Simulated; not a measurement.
A MoSe2 bilayer, stacking AB', relaxed with r2SCAN+rVV10: 3 runs in a plane-wave code, each a calculation of independent-particle optics. In-plane lattice: a = 3.303 Å, b = 3.303 Å, γ = 120.0°; thickness between the outer nuclei 10.46 Å. Mo has 6 Se at 2.53 Å; Se has 3 Mo at 2.53 Å. Spin-unpolarised throughout. Whether this structure exists isn't addressed.

```yaml
crystal:
  lattice:
    - [3.30258, 0.00000, 0.00000]
    - [-1.65129, 2.86012, 0.00000]
    - [0.00000, 0.00000, 44.29545]
  atoms:
    - { symbol: Mo, position: [0.33333, 0.66667, 0.23536] }
    - { symbol: Se, position: [0.66667, 0.33333, 0.27281] }
    - { symbol: Se, position: [0.66667, 0.33333, 0.19795] }
    - { symbol: Mo, position: [0.00000, 0.00000, 0.39675] }
    - { symbol: Se, position: [0.66667, 0.33333, 0.43417] }
    - { symbol: Se, position: [0.66667, 0.33333, 0.35931] }
```
The sheet repeats along a and b alone.

On meshes this coarse, single peaks can be features of the mesh. No local fields, no excitons; the zone sum runs over the cells of the mesh, and ε∞ includes the bands left out of the spectrum. Up to four peaks are listed, those above 15 % of the tallest and inside the complete range; the four can differ from row to row.

| functional | k mesh | broadening (eV) | scissors (eV) | range (eV) | direct gap on the mesh before scissors (eV) | ε∞ xx | ε∞ yy | ε∞ zz | complete up to (eV) | tallest peaks of mean ε₂ (eV) |
| --- | --- | --- | --- | --- | --- | --- | --- | --- | --- | --- |
| r2SCAN | 6×6×1 | 0.1 | 0.00 | 0–13 | 1.57 | 5.37 | 5.37 | 3.29 | 13.0 | 2.45 2.65 3.15 4.25 |
| PBE | 6×6×1 | 0.1 | 0.45 (to HSE06) | 0–13 | 1.48 | 5.19 | 5.19 | 3.30 | 13.0 | 2.75 2.90 3.45 4.40 |

Problem. Estimate from these rows what the further settings give.
```tsv
functional	k mesh	broadening (eV)	scissors (eV)	range (eV)
PBE	6×6×1	0.1	0.00	0–13
```

Solution.
```json
{"functional": "PBE", "k mesh": "6×6×1", "broadening (eV)": "0.1", "scissors (eV)": "0.00", "range (eV)": "0–13", "direct gap on the mesh before scissors (eV)": "1.48", "ε∞ xx": "5.77", "ε∞ yy": "5.77", "ε∞ zz": "3.49", "complete up to (eV)": "13.0", "tallest peaks of mean ε₂ (eV)": "2.30 2.50 3.00 3.95"}
```

A sheet's ε refers to the whole height of the cell: ε − 1 falls as one over that height, zz lacks the depolarisation, and means are over the plane.

Spin-orbit coupling is left out.

Time and hardware: 3 timed runs behind this (inputs of 6 atoms) needed 54 s to 2.1 min of wall time each, on 4 threads of Intel Xeon Platinum 8259CL (Skylake/Cascade Lake). Launch command: `dft run input.yaml --threads 4 --pin off --max-ram 5529MiB --backend cpu --events-out ev --progress --plain --runs-dir out`. The hosts were shared, and the program was a development build.
